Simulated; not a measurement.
## TeRu3: from a trial structure to a relaxed crystal

Computed with DFT PBE, scalar-relativistic, plane waves, PAW. Cutoff 420 eV, Γ-centred k mesh, Gaussian smearing, no spin polarisation in the final step.

TeRu3 was placed on the A15 structure type (Pm-3n, No. 223), with Te in place of Si, Ru in place of Cr, at a guessed volume.

```yaml
crystal:
  lattice:
    - [5.29931, 0.00000, 0.00000]
    - [0.00000, 5.29931, 0.00000]
    - [0.00000, 0.00000, 5.29931]
  atoms:
    - { symbol: Te, position: [0.00000, 0.00000, 0.00000] }
    - { symbol: Te, position: [0.50000, 0.50000, 0.50000] }
    - { symbol: Ru, position: [0.00000, 0.50000, 0.25000] }
    - { symbol: Ru, position: [0.00000, 0.50000, 0.75000] }
    - { symbol: Ru, position: [0.25000, 0.00000, 0.50000] }
    - { symbol: Ru, position: [0.75000, 0.00000, 0.50000] }
    - { symbol: Ru, position: [0.50000, 0.75000, 0.00000] }
    - { symbol: Ru, position: [0.50000, 0.25000, 0.00000] }
```

Steps on the 4×4×4 mesh (8 atoms). 5 of 6 steps are shown, and the free energy counts from the last. Trial steps that were taken back and renewals of the plane-wave basis can be among the rows.

```tsv
step	ΔF (meV/atom)	V (Å³/atom)	P (GPa)
1	203.3	18.60	-20.74
2	-1.0	16.01	-0.95
3	-1.2	15.91	0.39
4	0.0	15.91	0.44
6	0.0	15.94	0.00
```

A final relaxation ran on a 8×8×8 mesh. The relaxed crystal, Pm-3n (No. 223):

```
Te Ru
1.0
     5.03597    0.00000    0.00000
     0.00000    5.03597    0.00000
     0.00000    0.00000    5.03597
Te Ru
2 6
Direct
  0.00000 0.00000 0.00000
  0.50000 0.50000 0.50000
  0.00000 0.50000 0.25000
  0.00000 0.50000 0.75000
  0.25000 0.00000 0.50000
  0.75000 0.00000 0.50000
  0.50000 0.75000 0.00000
  0.50000 0.25000 0.00000
```

```json
{
 "Volume per atom": "15.96 Å³",
 "Density": "11.20 g/cm³",
 "Energy over the elements": "0.74 eV/atom",
 "Gap on the 8×8×8 mesh": "0 eV (a metal)"
}
```

Energies over the elements count from the elements' standard structures at the same level, with no empirical corrections.

The final run used a 8×8×8 mesh on its 8-atom cell and 0.10 eV smearing. The k mesh leaves about 4 meV/atom of noise in metals. Spin–orbit coupling is left out.

Symmetry constrained the relaxation, so the result can be a saddle point.

Cost: 3 runs of about 1.1 core-minutes in all, on Intel Xeon 6975P-C (Granite Rapids) (shared hosts).